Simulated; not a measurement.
## Is this Be2Zn3O5 structure a true minimum?

It was reached by relaxing an invented guess, and it needn't be the stable form of this composition.

Computed with DFT PBE, scalar-relativistic, plane waves, PAW. Plane waves to 420 eV, a k mesh through Γ of 12×12×12 on the computed 10-atom cell and Gaussian smearing (0.02 eV); no spin polarisation.

The cell below (10 atoms, space group R-3m (No. 166)) is relaxed within its symmetry.

```cif
data_structure
_symmetry_space_group_name_H-M 'P 1'
_symmetry_Int_Tables_number 1
_cell_length_a 12.1700
_cell_length_b 12.1700
_cell_length_c 12.1700
_cell_angle_alpha 13.467
_cell_angle_beta 13.467
_cell_angle_gamma 13.467
_cell_volume 85.05
loop_
_atom_site_label
_atom_site_type_symbol
_atom_site_fract_x
_atom_site_fract_y
_atom_site_fract_z
_atom_site_occupancy
Be1 Be 0.10158 0.10158 0.10158 1
Be2 Be 0.89842 0.89842 0.89842 1
Zn1 Zn 0.29686 0.29686 0.29686 1
Zn2 Zn 0.70314 0.70314 0.70314 1
Zn3 Zn 0.50000 0.50000 0.50000 1
O1 O 0.00000 0.00000 0.00000 1
O2 O 0.40721 0.40721 0.40721 1
O3 O 0.79597 0.79597 0.79597 1
O4 O 0.20403 0.20403 0.20403 1
O5 O 0.59279 0.59279 0.59279 1
```

For the test it was strained at random (σ = 1.5 % a component), the atoms were moved at random (σ = 0.10 Å), and all was relaxed again on a coarse 6×6×6 mesh (in the run’s order of axes) with 0.10 eV smearing, with no symmetry imposed.

Problem. Does it come back?

Solution. It doesn't return. The energy falls by 319 meV/atom on that mesh, the volume changes by 16.6 %, and the end has space group I-4m2 (No. 119) at a loose tolerance. Relaxed again on a 12×12×12 mesh with 0.02 eV smearing, the new structure lies 319 meV/atom below the first (mesh in the axes of the run's cell; the cell below is made exact in the group named). Space group I-4m2 (No. 119), tetragonal, a = 2.978 Å, c = 22.373 Å. Be has 4 O at 1.72 Å; Zn on a site of symmetry 2mm is surrounded by 4 O at 1.97 Å; around Zn on a site of symmetry -4m2 lie 4 O at 1.98 Å; O on a site of symmetry -4m2 is surrounded by 4 Zn at 1.97 Å; 2 more sites not described.

```
Be Zn O
1.0
    -1.48916    1.48916   11.18636
     1.48916   -1.48916   11.18636
     1.48916    1.48916  -11.18636
Be Zn O
2 3 5
Direct
  0.40379 0.40379 0.00000
  0.59621 0.59621 0.00000
  0.19238 0.19238 0.00000
  0.80762 0.80762 0.00000
  0.00000 0.00000 0.00000
  0.75000 0.25000 0.50000
  0.36558 0.86558 0.50000
  0.94200 0.44200 0.50000
  0.55800 0.05800 0.50000
  0.13442 0.63442 0.50000
```

Wall time of the runs with 10 atoms in the input, where recorded: PBE single point, 2.9 s; PBE cell relaxation (3 runs), 29 s to 7.4 min each. They ran on 4 threads of Intel Xeon at 2.7 GHz. Launch command: `dft run input.yaml --threads 4 --pin off --max-ram 8192MiB --backend cpu --events-out ev --progress --plain --runs-dir out`. This isn't a like-for-like benchmark. The hosts were shared, and the program was a development build.
